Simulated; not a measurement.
The cell is Lu₂PN as one 4-atom ordering (R-3m) on the rocksalt lattice; cell and atoms were relaxed with r2SCAN. Space group R-3m (No. 166), trigonal; a = 3.585 Å, c = 18.099 Å in the conventional setting, 16.79 Å³ an atom. N is surrounded by 6 Lu at 2.45 Å; P is surrounded by 6 Lu at 2.68 Å; Lu is surrounded by 3 N at 2.45 Å and 3 P at 2.68 Å.

```yaml
crystal:
  lattice:
    - [1.79246, 1.03488, 6.03304]
    - [-1.79246, 1.03488, 6.03304]
    - [0.00000, -2.06976, 6.03304]
  atoms:
    - { symbol: N, position: [0.00000, 0.00000, 0.00000] }
    - { symbol: P, position: [0.50000, 0.50000, 0.50000] }
    - { symbol: Lu, position: [0.26084, 0.26084, 0.26084] }
    - { symbol: Lu, position: [0.73916, 0.73916, 0.73916] }
```

The questions ask for values computed with an electronic-structure code on this geometry. No magnetic order and no zero-point or thermal motion; the cell was built from a prototype and may be hypothetical.

Given (8×8×8 mesh): r2SCAN gives no gap: the lowest nominally empty band dips 1.07 eV below the top of the last filled one (its bottom at F, the top at Γ), so the cell is a metal or semimetal at this level.

Task: Estimate the gap with PBE on 8×8×8.

Result: PBE gives no gap: the lowest nominally empty band dips 1.22 eV below the top of the last filled one (its bottom at F, the top at Γ), so the cell is a metal or semimetal at this level.

Task: How does the gap change from r2SCAN to PBE+SOC (8×8×8)?

Result: With PBE+SOC the bands overlap by 1.23 eV (counted from 1, band 60 peaks at Γ and band 61 bottoms out at F): no gap. Spin-orbit coupling itself accounts for -0.01 eV.

Task: What do these levels agree on?

Result: No level opens a gap, but no hybrid is among them, and semilocal functionals can close a real gap.

Only the levels marked +SOC include spin-orbit coupling.

Cost: 5 timed runs behind this (inputs of 4 atoms) took 15 s to 2.2 min of wall time each (median 1.7 min), on 2 threads of Arm Neoverse N1. For example: PBE band structure, 15 s; r2SCAN single point, 29 s; PBE relaxation, 2 min; r2SCAN relaxation, 2.2 min. Launch command: `dft run input.yaml --threads 2 --pin off --max-ram 2211MiB --backend cpu --events-out ev --progress --plain --runs-dir out`. This isn't a like-for-like benchmark. The hosts were shared, and the program was a development build.
